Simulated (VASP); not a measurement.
# CuO under changes of volume

One of the cells (12.857 Å³/atom); the others are scaled copies at fixed shape and fractional positions:

```
Cu O
1.0
     0.00000    2.34267    2.34267
     2.34267    0.00000    2.34267
     2.34267    2.34267    0.00000
Cu O
1 1
Direct
  0.00000 0.00000 0.00000
  0.25000 0.25000 0.25000
```

Measurements of this composition are mostly on another form, of space group No. 15.

| Property | Result |
| --- | --- |
| Program | VASP 6.6.1 |
| Functional | PBE |
| Potentials or basis | VASP PAW PBE potentials, release 64 (Cu, O) |
| Cutoff | 520 eV |
| k mesh | 10 × 10 × 10 |
| Occupations | fermi-dirac, width 0.05 eV |
| Spin | no spin polarisation |

| volume (Å³/atom) | energy over the lowest point (meV/atom) | pressure (GPa) |
| --- | --- | --- |
| 11.848 | 0.00 | -2.4 |
| 12.100 | 5.62 | -4.9 |
| 12.353 | ? | ? |
| 12.857 | 43.10 | -10.8 |
| 13.109 | 61.20 | -12.4 |
| 13.361 | 81.54 | -13.7 |

What does the run at 12.353 Å³/atom give?

Energy over the lowest point 14.96 meV/atom; pressure -7.1 GPa.

Worked out: A Birch-Murnaghan fit of order 3 (a polynomial in V^(-2/3)) to the other rows has its minimum at 11.64 Å³/atom, just outside them, with B0 = V·E''(V) = 136 GPa and B' = 4.6. It gives 14.98 meV/atom at 12.353 Å³/atom, against the run's 14.96, and -dE/dV = -7.0 GPa, against -7.1.

Energies are extrapolated to zero smearing.

Caveats: an odd number of electrons without spin polarisation forces a metal; a magnetic or distorted state may lie lower; the run has no spin polarisation.

Timing: 6 timed runs behind this (PBE equation of state; inputs of 2 atoms) took 8.3 to 17 s of wall time each (median 12 s), on one MPI rank of Intel Xeon 6975P-C (Granite Rapids). Launch command: `mpirun -np 1 vasp_std > vasp.out`. The hosts were shared with other jobs.
